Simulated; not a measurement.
# What settings do to one calculation: a Ga vacancy in spinel MgGa2O4, 13 atoms, charge −3

unnamed code (PAW, plane waves), atoms fixed. The base input:

```yaml
crystal:
  lattice:
    - [0.000000, 4.179984, 4.179984]
    - [4.179984, 0.000000, 4.179984]
    - [4.179984, 4.179984, 0.000000]
  atoms:
    - { symbol: Mg, position: [0.108232, 0.130452, 0.143730] }
    - { symbol: Mg, position: [0.903390, 0.867206, 0.879926] }
    - { symbol: Ga, position: [0.489180, 0.512626, 0.003767] }
    - { symbol: Ga, position: [0.503485, 0.988249, 0.504806] }
    - { symbol: Ga, position: [0.985679, 0.493718, 0.506365] }
    - { symbol: O, position: [0.283740, 0.244218, 0.269719] }
    - { symbol: O, position: [0.270522, 0.271238, 0.695583] }
    - { symbol: O, position: [0.244083, 0.721987, 0.264288] }
    - { symbol: O, position: [0.714122, 0.266744, 0.271343] }
    - { symbol: O, position: [0.732962, 0.727345, 0.296134] }
    - { symbol: O, position: [0.768313, 0.733262, 0.728698] }
    - { symbol: O, position: [0.736071, 0.305187, 0.729802] }
    - { symbol: O, position: [0.276822, 0.725316, 0.748764] }
kpoints:
  mp_grid: { grid: [2, 2, 2], shift: [0.5, 0.5, 0.5] }
hamiltonian:
  xc: pbesol
total_charge: -3
scf:
  occupations: { method: fermi_dirac, width: 0.01 }
output:
  forces: true
  eigenvalues: true
  populations: true
  charged_corrections: { epsilon: 9.5 }
```

Command:

```sh
dft run in.yaml --threads 8 --pin off --max-ram 13300MiB --runs-dir r --events-out ev --progress --plain
```

It converged in 12 iterations and 1.4 s of wall time on 8 threads of a Neoverse-V2 processor, on a host shared with other runs; peak host memory 0.5 GiB; largest force component 2.79 eV/Å. The cutoff was the default, 420 eV. The base isn't a converged reference: it has few k points, and its atoms are unrelaxed. Each run below changes the keys shown and caps the iterations.

```
run                                                                   changed     ending  iterations  free energy less the base (meV per atom)  rms change of forces (eV/Å)  change of pressure (GPa)  wall time (s, shared host)
  1                               n_extra_bands 60, width 0.1 eV, max_iter 60  converged          11                                       0.0                        0.000                         –                     1.6 CPU
  2                                      initial_magnetization 4, max_iter 90  converged          16                                       0.0                        0.000                         –                     2.4 CPU
  3                                            n_extra_bands 60, max_iter 100  converged          11                                       0.0                        0.000                         –                     1.6 CPU
  4  initial_magnetization 1, max_iter 90, k points a 1×1×2 mesh centred on Γ  converged          16                                     300.0                        0.410                         –                     1.1 CPU
  5                                             ecutrho_ratio 3, max_iter 100  converged          12                                       0.0                        0.000                         –                     1.2 CPU
  6                   ecutrho_ratio 8, mixing algorithm broyden, max_iter 100  converged          12                                       0.0                        0.000                         –                     1.3 CPU
  7                        max_iter 70, k points the single k point (½, ½, ½)  converged          12                                      42.6                        0.369                         –                     0.6 CPU
  8                                              ecutrho_ratio 8, max_iter 70  converged          12                                       0.0                        0.000                         –                     1.5 CPU
  9                                                      xc rpbe, max_iter 50  converged          12                                other zero                        0.282                         –                     1.2 CPU
 10                                              ecutwfc 120 eV, max_iter 100  converged          10                                   50153.1                        2.436                         –                     0.6 CPU
```

«Other zero»: another functional, charge or dispersion term moves the zero of energy, so the difference says nothing of accuracy.

Which changes leave the result alone, and which of the same physical model moves the forces most?

The forces move by under 0.002 eV/Å in runs 1, 2, 3, 5, 6, 8. Run 10 (ecutwfc 120 eV, max_iter 100) moves them most among the runs with the same functional, charge and dispersion term, by 2.436 eV/Å.
